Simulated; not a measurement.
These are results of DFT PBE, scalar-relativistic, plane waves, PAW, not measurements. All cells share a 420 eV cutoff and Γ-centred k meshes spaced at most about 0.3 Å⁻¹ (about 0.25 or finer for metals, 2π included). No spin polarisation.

Each guess is relaxed in cell and atoms at zero pressure, on a coarse mesh first where it starts far from rest and then on a converged one. The steps can't lower the symmetry of the start, but it can rise. Energies are static (0 K, no zero-point motion).

Two unrelaxed guesses for Y2Si2F:

Guess 1.

Space group I4/mmm (No. 139). a = 4.169 Å, b = 4.169 Å, c = 9.898 Å, α = 90.00°, β = 90.00°, γ = 90.00°
| atom | site | symmetry | x | y | z |
| --- | --- | --- | --- | --- | --- |
| Y | 4e | 4mm | 0.0000 | 0.0000 | 0.3710 |
| Si | 4d | -4m2 | 0.0000 | 0.5000 | 0.2500 |
| F | 2a | 4/mmm | 0.0000 | 0.0000 | 0.0000 |

Guess 2.

Space group P6/mmm (No. 191). a = 3.780 Å, b = 3.780 Å, c = 7.965 Å, α = 90.00°, β = 90.00°, γ = 120.00°
| atom | site | symmetry | x | y | z |
| --- | --- | --- | --- | --- | --- |
| Y | 2e | 6mm | 0.0000 | 0.0000 | 0.7693 |
| Si | 2d | -6m2 | 0.3333 | 0.6667 | 0.5000 |
| F | 1a | 6/mmm | 0.0000 | 0.0000 | 0.0000 |

Task: Which guess leads to the lower structure, and by how much?

Result: Guess 2 ends lower, by 0.48 eV/atom. Guess 1: I4/mmm at 17.2 Å³/atom → I4/mmm at 20.4 Å³/atom; Guess 2: P6/mmm at 19.7 Å³/atom → P6/mmm at 23.8 Å³/atom. Counting Si or Y atoms around F (for each partner element, those within 1.25 times its shortest distance or 1.15 times the sum of covalent radii, where it is the nearest in units of that sum or under 1.3; the shortest distance is added where it exceeds 1.18 times the sum of covalent radii), the end of guess 1 has F 8 from 3.1 Å and the end of guess 2 has F 2. The end of guess 1 and the end of guess 2 both hold Si–Si nets. End of guess 1. Conventional cell: a = 3.573 Å, c = 15.947 Å. Around Y lie 4 Si at 2.86 Å, 4 F at 3.07 Å and 5 Y at 3.50–3.57 Å; around Si lie 4 Si at 2.53 Å and 4 Y at 2.86 Å; F is surrounded by 8 Y at 3.07 Å and 4 F at 3.57 Å. End of guess 2. Conventional cell: a = 4.155 Å, c = 7.962 Å. Y is surrounded by 1 F at 2.20 Å and 6 Si at 2.99 Å; Si is surrounded by 3 Si at 2.40 Å and 6 Y at 2.99 Å; F is surrounded by 2 Y at 2.20 Å.

Ends held by symmetry can be saddle points. A magnetic state wasn't ruled out in cells without spin, among them P6/mmm, I4/mmm.
